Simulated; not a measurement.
# Thickness series of a Ag/SiC/Ti junction, part 4 of 6

Wanted: T(E), the conductance and its decay constant for Ag/SiC/Ti. The lower electrode is Ag fcc(111), the upper one Ti hcp(0001); the barrier is SiC wurtzite(0001) (whole bilayers). In the first transport cell, after relaxation, the nearest pair of electrode and barrier is Ag–C at 2.20 Å, along the normal, at the lower face and Ti–Si at 2.69 Å, at a slant, at the upper one. All share a net of side 2.934 Å, which strains the lower electrode by +0.0 %, the upper one by +0.1 % and the barrier by -5.1 %, against typed lattice constants near PBE's. The first steps treat the bulk electrodes alone.

PBE DFT, plane waves, PAW files (the session's first sound run).

So far, transmission at the Fermi level (a spin, zone mean): step 5 (transmission over a wide range of energy) 0.0228. Also channels of the lower lead: step 5 0.806.

### 6. Conductance, atomic planes in the barrier 4, gap between the electrodes 7.52 Å

Level of this step: PBE DFT, plane waves, PAW files; ballistic transmission by layer matching between semi-infinite leads.

System of this step: Ag/SiC/Ti. The cell holds 23 atoms: 8 Ag, 2 C, 2 Si and 11 Ti. Its edges and angles: a = 2.934 Å, b = 2.934 Å, c = 61.502 Å, α = 90.0°, β = 90.0°, γ = 120.0°. Regions: left electrode, 8 atoms (8 Ag); barrier, 4 atoms (2 C and 2 Si); right electrode, 11 atoms (11 Ti). Vacuum lies along c.

The conductance needs T(E) within ten thermal energies of the Fermi level, on steps under 1.5 kT, and a finer mesh (36×36), since the current can rest on few wavevectors.

input.yaml

```yaml
crystal:
  lattice:
    - [2.934, 0.0, 0.0]
    - [-1.467, 2.5409185347, 0.0]
    - [0.0, 0.0, 61.5023697193]
  atoms:
    - { symbol: Ag, position: [0.66666667, 0.33333333, 0.1138167526] }
    - { symbol: Ag, position: [0.0, 0.0, 0.1527201612] }
    - { symbol: Ag, position: [0.33333333, 0.66666667, 0.1916235697] }
    - { symbol: Ag, position: [0.66666667, 0.33333333, 0.2305269782] }
    - { symbol: Ag, position: [0.0, 0.0, 0.2694303868] }
    - { symbol: Ag, position: [0.33333333, 0.66666667, 0.3083337953] }
    - { symbol: Ag, position: [0.66666667, 0.33333333, 0.3472372038] }
    - { symbol: Ag, position: [0.0, 0.0, 0.3858595531] }
    - { symbol: C, position: [0.0, 0.0, 0.4216924791] }
    - { symbol: Si, position: [0.33333333, 0.66666667, 0.431571444] }
    - { symbol: C, position: [0.33333333, 0.66666667, 0.4629504451] }
    - { symbol: Si, position: [0.0, 0.0, 0.4740516959] }
    - { symbol: Ti, position: [0.33333333, 0.66666667, 0.5081182512] }
    - { symbol: Ti, position: [0.66666667, 0.33333333, 0.5450948081] }
    - { symbol: Ti, position: [0.33333333, 0.66666667, 0.5829935236] }
    - { symbol: Ti, position: [0.66666667, 0.33333333, 0.6208922391] }
    - { symbol: Ti, position: [0.33333333, 0.66666667, 0.6587909545] }
    - { symbol: Ti, position: [0.66666667, 0.33333333, 0.69668967] }
    - { symbol: Ti, position: [0.33333333, 0.66666667, 0.7345883855] }
    - { symbol: Ti, position: [0.66666667, 0.33333333, 0.772487101] }
    - { symbol: Ti, position: [0.33333333, 0.66666667, 0.8103858164] }
    - { symbol: Ti, position: [0.66666667, 0.33333333, 0.8482845319] }
    - { symbol: Ti, position: [0.33333333, 0.66666667, 0.8861832474] }
kpoints:
  mp_grid: { grid: [12, 12, 1] }
scf:
  occupations: { method: fermi_dirac, width: 0.1 }
  max_iter: 150
hamiltonian:
  xc: pbe
output:
  transmission:
    kmesh: [36, 36]
    e_range: [-0.26, 0.27]
    de: 0.0375
    leads: [[3, 4], [17, 19]]
```

Started as:

```
dft run input.yaml --threads 4 --pin off --max-ram 12288MiB --backend cpu --events-out ev --progress --plain --runs-dir out
```

Numbers of over 12 decimals in the logs are rounded to 6 here.

What it wrote:

```text
[...]
Crystal: 23 atoms, lattice volume = 458.504 Å³
Basis set: ecut = 420 eV, 8845 PW (Γ)
Bands: 180, of which v1, the nominal top of the filled ones, is band 150 counted from 1 (149 counted from 0)
Symmetry: 6 space group operations
[...]
k-points: 19 of 144 (time reversal used)
[...]
SCF iter   1: F=—  HF=-89992.484088 eV  |F-HF|=—  |Δ(HF+E_count)|=         —  Δρ=1.38e-2  dr2=1.12e2  ethr=1.77e-3  ⟨swp⟩=6.6  Hψ=12507  notcnv=0
[...]
SCF iter   9: F=-89992.262921 eV  HF=-89992.262921 eV  |F-HF|=3.23e-8  |Δ(HF+E_count)|=   1.25e-7  Δρ=3.31e-6  dr2=7.30e-8  ethr=3.33e-11  ⟨swp⟩=7.4  Hψ=9070  notcnv=0
SCF 1 converged in 9 iterations: F = -89992.262921 eV  dr2 = 7.30e-8
[...]
transmission: 525 of 5207 steps passed
transmission: 1042 of 5207 steps passed
[...]
transmission: 5207 of 5207 steps passed
SCF converged after 9 iterations
Free energy (F): -89992.262921 eV
[...]
Internal energy: -89991.686714 eV  (E = F + TS)
E sigma→0 (E₀):  -89991.974818 eV
Entropy (-TS):   -0.576207 eV (-25.052 meV/atom)
Fermi energy:    10.726712 eV
[...]
--- Band table (eV; the first three rows and the last of 19) ---
  k-point 0: bands = [... 146 lower, 10.9383, 10.9914, 11.1230, 11.2203, 11.3017, 11.3854, 11.3854, 11.3875, ... 26 higher]
  k-point 1: bands = [... 146 lower, 10.8313, 10.9646, 10.9986, 11.0697, 11.1323, 11.2009, 11.2104, 11.2269, ... 26 higher]
  k-point 2: bands = [... 146 lower, 10.5029, 10.6028, 10.7533, 10.7775, 10.8029, 10.8861, 10.9316, 10.9498, ... 26 higher]
  k-point 18: bands = [... 146 lower, 10.5454, 10.5898, 10.6222, 10.7057, 10.7263, 10.7384, 10.8365, 10.8574, ... 26 higher]
--- Transmission ---
  basis      : 61 plane waves across, 41 finite elements along
  points     : 127, standing for a mesh of 36 x 36
  filling    : by the input's occupations and mesh, since the crystals that have channels conduct as metals do. If one of these is a semiconductor, that mesh has misplaced its level
[...]
filled         : 41.6 meV under the level at which it is neutral
    channels       : 8.078704e-1 a spin
    conductance    : 8.3935e14 S/m² at 300 K; may be off by some 0.0 % by where its bands' edges are placed, 1.6 % from the k-mesh, 1.7 % from the distance to neutral
    slowest decay  : 0.0247 /Å at (0.0556, 0.0000)
[...]
filled         : 36.7 meV under the level at which it is neutral
    channels       : 6.388889e-1 a spin
[...]
slowest decay  : 0.0164 /Å at (0.1389, 0.0833)
  junction   : crystal 0 to crystal 1, 14.68 to 40.05 Å
    transmission   : 7.991584e-2 a spin
    conductance    : 8.3844e13 S/m² at 300 K (8.3493e13 on every other point, 8.4644e13 on every other energy)
    error estimate : 1.0 % from the energy spacing and 0.6 % from band edges of the leads and from resonances (wavevectors taken as independent; lower de), 5.4 % from the k-mesh, 18.8 % from the steps of its leads' Hamiltonians or their offsets (lay more layers), 4.3 % from the distance to neutral
    resistance     : 1.0594e-2 Ω µm² beyond half of each lead's own
```

Wall time 3.1 min (4 threads of Arm Neoverse V1, shared host); peak memory 2.5 GiB; 11 min of CPU time.

This step gave:

```
free energy                                         : -89992.2629 eV
Fermi energy                                        : 10.73 eV
transmission at the Fermi level (a spin, zone mean) : 0.07992
channels of the lower lead                          : 0.8079
channels of the upper lead                          : 0.6389
potential step in the lower lead                    : 35.9 meV
ballistic conductance of the lower lead             : 8.39e14 S/m²
potential step in the upper lead                    : 6.1 meV
ballistic conductance of the upper lead             : 6.78e14 S/m²
junction conductance                                : 8.38e13 S/m²
error estimates by source, in the log's order       : 1, 0.6, 5.4, 18.8, 4.3 %
resistance-area product beyond the leads            : 0.01059 Ω um²
```

One spin. Table of transmission, zone mean by energy, zero at the Fermi level:

```
energy (eV)  transmission, zone mean
     -0.260                    0.111
     -0.223                    0.106
     -0.185                   0.0983
     -0.147                   0.0983
     -0.110                   0.0879
     -0.072                   0.0866
     -0.035                   0.0869
      0.003                   0.0799
      0.040                   0.0760
      0.077                   0.0747
      0.115                   0.0741
      0.152                   0.0702
      0.190                   0.0794
      0.228                   0.0846
      0.265                   0.0826
```

One spin. Table of open channels, zone mean by energy, zero at the Fermi level:

| energy (eV) | lower lead | upper lead |
| --- | --- | --- |
| -0.260 | 0.789 | 0.486 |
| -0.223 | 0.789 | 0.514 |
| -0.185 | 0.785 | 0.573 |
| -0.147 | 0.785 | 0.605 |
| -0.110 | 0.785 | 0.573 |
| -0.072 | 0.785 | 0.596 |
| -0.035 | 0.803 | 0.628 |
| 0.003 | 0.808 | 0.639 |
| 0.040 | 0.826 | 0.681 |
| 0.077 | 0.836 | 0.699 |
| 0.115 | 0.845 | 0.755 |
| 0.152 | 0.836 | 0.843 |
| 0.190 | 0.836 | 0.940 |
| 0.228 | 0.836 | 0.991 |
| 0.265 | 0.831 | 1.06 |

Transmission over k1 and k2. At 0.0025 eV from the Fermi level.

Ten even steps from '0' (0.000) to '9' (0.981), each cell a mean:
```
000000000000000000000000000000000000
000000000000000000000000000000000000
000000000000000000000000000000000000
000000000000000000000000000000000000
000000000000000000000000000000000000
010000000000002000000000000000000000
000000000004567665410000000000000000
000000000005798777874000000000000000
000000000026975444468850000000000000
000000000006964300034685100000000000
000000000004795300001369520000000000
000000000000378541000447850000000000
000000000000017865233346960000000000
000000000000001278865578961000000000
000000000000000003578887650000000000
000000000000000000111141110000000000
000000000000000000000000000000000000
000000000000000000000000000000000000
000000000000000000000000000000000000
000000000000000000000000000000000000
000000000000000000000000000000000000
000000000000000000000000000000000000
```
Columns: k1 (b1) from -0.5 to 0.472; rows upwards: k2 (b2) from -0.5 to 0.472.

G = 8.4e13 S/m² (1/G = 0.0119 Ω µm²). The largest error estimate is 19 %, from the leads' potential steps. In the worse lead the potential repeats within 36 meV, which the program flags as too much for a lead, so G carries that doubt. By hand, Landauer's formula with T at one energy: G = (e²/h) ΣT / A = 3.874e-5 S × 0.160 / 7.455 Å² = 8.3e13 S/m², with T summed over both spins. The printed value averages T over the Fermi window and is 1.0 times this.

### 7. Conductance on a fine mesh, 27 atoms

System of this step: Ag/SiC/Ti. The cell holds 27 atoms: 8 Ag, 4 C, 4 Si and 11 Ti. Its edges and angles: a = 2.934 Å, b = 2.934 Å, c = 66.629 Å, α = 90.0°, β = 90.0°, γ = 120.0°. Regions: left electrode, 8 atoms (8 Ag); barrier, 8 atoms (4 C and 4 Si); right electrode, 11 atoms (11 Ti). Vacuum lies along c.

Barrier layers are added or taken out in the middle, and the relaxed faces stay.

input.yaml

```yaml
crystal:
  lattice:
    - [2.934, 0.0, 0.0]
    - [-1.467, 2.5409185347, 0.0]
    - [0.0, 0.0, 66.6288161956]
  atoms:
    - { symbol: Ag, position: [0.66666667, 0.33333333, 0.1050596484] }
    - { symbol: Ag, position: [0.0, 0.0, 0.1409698138] }
    - { symbol: Ag, position: [0.33333333, 0.66666667, 0.1768799793] }
    - { symbol: Ag, position: [0.66666667, 0.33333333, 0.2127901448] }
    - { symbol: Ag, position: [0.0, 0.0, 0.2487003103] }
    - { symbol: Ag, position: [0.33333333, 0.66666667, 0.2846104758] }
    - { symbol: Ag, position: [0.66666667, 0.33333333, 0.3205206412] }
    - { symbol: Ag, position: [0.0, 0.0, 0.3561713722] }
    - { symbol: C, position: [0.0, 0.0, 0.3892472993] }
    - { symbol: Si, position: [0.33333333, 0.66666667, 0.3983661729] }
    - { symbol: C, position: [0.33333333, 0.66666667, 0.4273308617] }
    - { symbol: Si, position: [0.0, 0.0, 0.4371004344] }
    - { symbol: C, position: [0.0, 0.0, 0.4658474881] }
    - { symbol: Si, position: [0.33333333, 0.66666667, 0.4756476108] }
    - { symbol: C, position: [0.33333333, 0.66666667, 0.5042712423] }
    - { symbol: Si, position: [0.0, 0.0, 0.5145183586] }
    - { symbol: Ti, position: [0.33333333, 0.66666667, 0.5459638201] }
    - { symbol: Ti, position: [0.66666667, 0.33333333, 0.5800953867] }
    - { symbol: Ti, position: [0.33333333, 0.66666667, 0.6150781606] }
    - { symbol: Ti, position: [0.66666667, 0.33333333, 0.6500609345] }
    - { symbol: Ti, position: [0.33333333, 0.66666667, 0.6850437084] }
    - { symbol: Ti, position: [0.66666667, 0.33333333, 0.7200264822] }
    - { symbol: Ti, position: [0.33333333, 0.66666667, 0.7550092561] }
    - { symbol: Ti, position: [0.66666667, 0.33333333, 0.78999203] }
    - { symbol: Ti, position: [0.33333333, 0.66666667, 0.8249748039] }
    - { symbol: Ti, position: [0.66666667, 0.33333333, 0.8599575778] }
    - { symbol: Ti, position: [0.33333333, 0.66666667, 0.8949403516] }
kpoints:
  mp_grid: { grid: [12, 12, 1] }
scf:
  occupations: { method: fermi_dirac, width: 0.1 }
  max_iter: 150
hamiltonian:
  xc: pbe
output:
  transmission:
    kmesh: [36, 36]
    e_range: [-0.26, 0.27]
    de: 0.0375
    leads: [[3, 4], [21, 23]]
```

What it wrote:

```text
[...]
Crystal: 27 atoms, lattice volume = 496.721 Å³
Basis set: ecut = 420 eV, 9595 PW (Γ)
Bands: 190, of which v1, the nominal top of the filled ones, is band 158 counted from 1 (157 counted from 0)
Symmetry: 6 space group operations
[...]
k-points: 19 of 144 (time reversal used)
[...]
SCF iter   1: F=—  HF=-91766.320247 eV  |F-HF|=—  |Δ(HF+E_count)|=         —  Δρ=1.38e-2  dr2=1.63e2  ethr=1.77e-3  ⟨swp⟩=6.8  Hψ=13948  notcnv=0
[...]
SCF iter  10: F=-91766.008694 eV  HF=-91766.008694 eV  |F-HF|=1.13e-8  |Δ(HF+E_count)|=   5.33e-9  Δρ=1.59e-6  dr2=2.77e-8  ethr=3.16e-11  ⟨swp⟩=7.1  Hψ=9414  notcnv=0
SCF 1 converged in 10 iterations: F = -91766.008694 eV  dr2 = 2.77e-8
[...]
transmission: 597 of 5969 steps passed
transmission: 1200 of 5969 steps passed
[...]
transmission: 5969 of 5969 steps passed
SCF converged after 10 iterations
Free energy (F): -91766.008694 eV
[...]
Internal energy: -91765.422181 eV  (E = F + TS)
E sigma→0 (E₀):  -91765.715438 eV
Entropy (-TS):   -0.586513 eV (-21.723 meV/atom)
Fermi energy:    10.742951 eV
[...]
--- Band table (eV; the first three rows and the last of 19) ---
  k-point 0: bands = [... 154 lower, 11.0248, 11.0248, 11.0937, 11.2322, 11.2830, 11.4009, 11.4009, 11.4025, ... 28 higher]
  k-point 1: bands = [... 154 lower, 10.8963, 10.9640, 10.9992, 11.0958, 11.1130, 11.2168, 11.2250, 11.2270, ... 28 higher]
  k-point 2: bands = [... 154 lower, 10.5625, 10.6153, 10.7698, 10.7951, 10.8238, 10.8949, 10.9586, 10.9790, ... 28 higher]
  k-point 18: bands = [... 154 lower, 10.5609, 10.6051, 10.6354, 10.7409, 10.7493, 10.7502, 10.8528, 10.8692, ... 28 higher]
--- Transmission ---
  basis      : 61 plane waves across, 47 finite elements along
  points     : 127, standing for a mesh of 36 x 36
[...]
filled         : 46.0 meV under the level at which it is neutral
    channels       : 8.078704e-1 a spin
[...]
slowest decay  : 0.0220 /Å at (0.0556, 0.0000)
[...]
filled         : 36.6 meV under the level at which it is neutral
    channels       : 6.388889e-1 a spin
[...]
slowest decay  : 0.0168 /Å at (0.1389, 0.0833)
  junction   : crystal 0 to crystal 1, 14.68 to 45.18 Å
    transmission   : 2.811547e-2 a spin
[...]
resistance     : 3.5177e-2 Ω µm² beyond half of each lead's own
```

Elapsed: 3.7 min, on 4 threads; peak memory 2.8 GiB; 13 min of CPU time.

This step gave:

```yaml
free_energy: -91766.0087 eV
fermi_energy: 10.74 eV
transmission_at_the_fermi_level_a_spin_zone_mean: 0.02812
potential_step_in_the_lower_lead: 37.8 meV
ballistic_conductance_of_the_lower_lead: 8.38e14 S/m²
potential_step_in_the_upper_lead: 6 meV
ballistic_conductance_of_the_upper_lead: 6.77e14 S/m²
junction_conductance: 2.74e13 S/m²
error_estimates_by_source_in_the_log_s_order: 0.5, 0.1, 12.1, 25.4, 12.9 %
resistance_area_product_beyond_the_leads: 0.03518 Ω um²
```

One spin. Table of transmission, zone mean by energy, zero at the Fermi level:

| energy (eV) | transmission, zone mean |
| --- | --- |
| -0.260 | 0.0338 |
| -0.223 | 0.0324 |
| -0.185 | 0.0320 |
| -0.147 | 0.0416 |
| -0.110 | 0.0320 |
| -0.072 | 0.0297 |
| -0.035 | 0.0237 |
| 0.003 | 0.0281 |
| 0.040 | 0.0240 |
| 0.077 | 0.0191 |
| 0.115 | 0.0167 |
| 0.152 | 0.0124 |
| 0.190 | 0.01000 |
| 0.228 | 0.00799 |
| 0.265 | 0.00564 |

One spin. Table of open channels, zone mean by energy, zero at the Fermi level:

| energy (eV) | lower lead | upper lead |
| --- | --- | --- |
| -0.260 | 0.789 | 0.486 |
| -0.223 | 0.789 | 0.514 |
| -0.185 | 0.785 | 0.573 |
| -0.147 | 0.785 | 0.605 |
| -0.110 | 0.785 | 0.573 |
| -0.072 | 0.785 | 0.596 |
| -0.035 | 0.794 | 0.628 |
| 0.003 | 0.808 | 0.639 |
| 0.040 | 0.817 | 0.681 |
| 0.077 | 0.836 | 0.699 |
| 0.115 | 0.845 | 0.755 |
| 0.152 | 0.845 | 0.843 |
| 0.190 | 0.836 | 0.940 |
| 0.228 | 0.836 | 0.991 |
| 0.265 | 0.831 | 1.05 |

Transmission over k1 and k2. At 0.0025 eV from the Fermi level.

Ten even steps from '_' (0.000) to '@' (0.480), each cell a mean:
```
________________________________________________________________________
________________________________________________________________________
________________________________________________________________________
________________________________________________________________________
________________________________________________________________________
________________________________________________________________________
__________________________........______________________________________
________________________..::**####**::..________________________________
______________________..::@@@@@@@@@@%%@@++..____________________________
______________________..::@@@@@@......##@@%%--__________________________
________________________..++@@%%________--%%@@::________________________
__________________________..**@@@@--______@@@@@@..______________________
____________________________..==%%@@**####%%@@@@::..____________________
________________________________..==++@@@@@@%%++::..____________________
______________________________________..::::::..________________________
________________________________________________________________________
________________________________________________________________________
________________________________________________________________________
________________________________________________________________________
________________________________________________________________________
________________________________________________________________________
________________________________________________________________________
```
Columns: k1 (b1) from -0.5 to 0.472; rows upwards: k2 (b2) from -0.5 to 0.472.

G = 2.7e13 S/m² (1/G = 0.0365 Ω µm²), 0.33 times the step before of this kind. The largest error estimate is 25 %, from the leads' potential steps. In the worse lead the potential repeats within 38 meV, which the program flags as too much for a lead, so G carries that doubt.

(Continued in part 5 of 6.)

[Logs are printed without paths, hosts, clocks, repeated set-up lines and the standing remarks that a program may print on its own settings, such as how far it seeks lower states.]

[Hosts, paths, dates, database ids (printed as entryN), source tags and the programs' standing remarks are cut or masked in the printed files.]
